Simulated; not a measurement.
## TiSi₄Mo and its competing phases

Level of theory: DFT PBE, scalar-relativistic, plane waves, PAW. Settings: cutoff 420 eV, Γ-centred meshes spaced at most about 0.3 Å⁻¹, and about 0.25 Å⁻¹ or finer for metals (2π included), Gaussian smearing. No spin polarisation.

The zero of energy is the elements' standard structures at the same level; no fitted shifts are applied.

Temperature and zero-point effects are left out.

The competitors are the elements and 14 reference phases of this chemical system (from databases or known types, among them Si2Mo, Si2Mo3, Si3Mo5, SiMo, SiMo3, Ti3Si, Ti5Si, Ti5Si3), relaxed at the same level; other known phases may be missing.

The candidate was reached from: Ti/Mo ordered on a cell of Si2Mo.

```xyz
6
Lattice="2.2869 -4.0109 0.0000 2.2869 4.0109 0.0000 0.0000 0.0000 4.5432" Properties=species:S:1:pos:R:3 pbc="T T T"
Ti    0.0000    0.0000    0.0000
Si    2.2869    1.3618    0.0000
Si    2.2869   -2.6846    2.2716
Si    2.2869   -1.3618    0.0000
Si    2.2869    2.6846    2.2716
Mo    2.2869    0.0000    2.2716
```

The lowest competing mixture at this composition:

| phase | space group | source | share of atoms | ΔE_f (eV/atom) |
| --- | --- | --- | --- | --- |
| Si2Mo | I4/mmm (No. 139) | COD | 0.5000 | -0.494 |
| TiSi2 | Cmcm (No. 63) | Materials Project | 0.5000 | -0.566 |

Question: What are the hull's energy here, the candidate's formation energy and its margin?

Answer: The hull lies at -0.530 eV/atom, the weighted sum of the last column. The candidate has -0.441 eV/atom, which is 89 meV/atom above it. The candidate matches no cell in the subsets of the Crystallography Open Database and the Materials Project at hand. It is metastable at best. Whether it is a true minimum wasn't tested by phonons.
